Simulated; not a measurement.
Vibrational response of Ti2C

Theory: DFT PBE+D3(BJ), scalar-relativistic, plane waves, PAW. Cutoff 420 eV, 18×18×10 k-points (Γ-centred), Fermi-Dirac smearing of 0.15 eV. No spin polarisation. Phonons by linear response, acoustic sum rule imposed.

The cell, relaxed at this level:
```xyz
3
Lattice="3.0257 0.0000 0.0000 -1.5129 2.6203 0.0000 0.0000 0.0000 4.8471" Properties=species:S:1:pos:R:3 pbc="T T T"
Ti    0.0000    1.7469    3.6802
Ti    1.5129    0.8734    1.1669
C     0.0000    0.0000    0.0000
```

It was reached by relaxing an invented guess, and it needn't be the stable form of this composition. In a metal, frequencies depend on the k mesh and the smearing, soft modes most.

Optical modes at Γ:
| frequency (cm⁻¹) | degeneracy |
| --- | --- |
| 249 | 2 |
| 336 | 1 |
| 579 | 1 |
| 628 | 2 |

All 6 optical modes at Γ are real: no displacement of atoms at fixed cell lowers the energy to second order. Strains and modes at other wave vectors aren't tested by this run.

Timing: the PBE+D3(BJ) phonon run behind this took 5.5 min of wall time on one thread of Arm Neoverse V1, with a peak memory of 2 GiB. The host was shared, so the time is rough. The program was a development build.
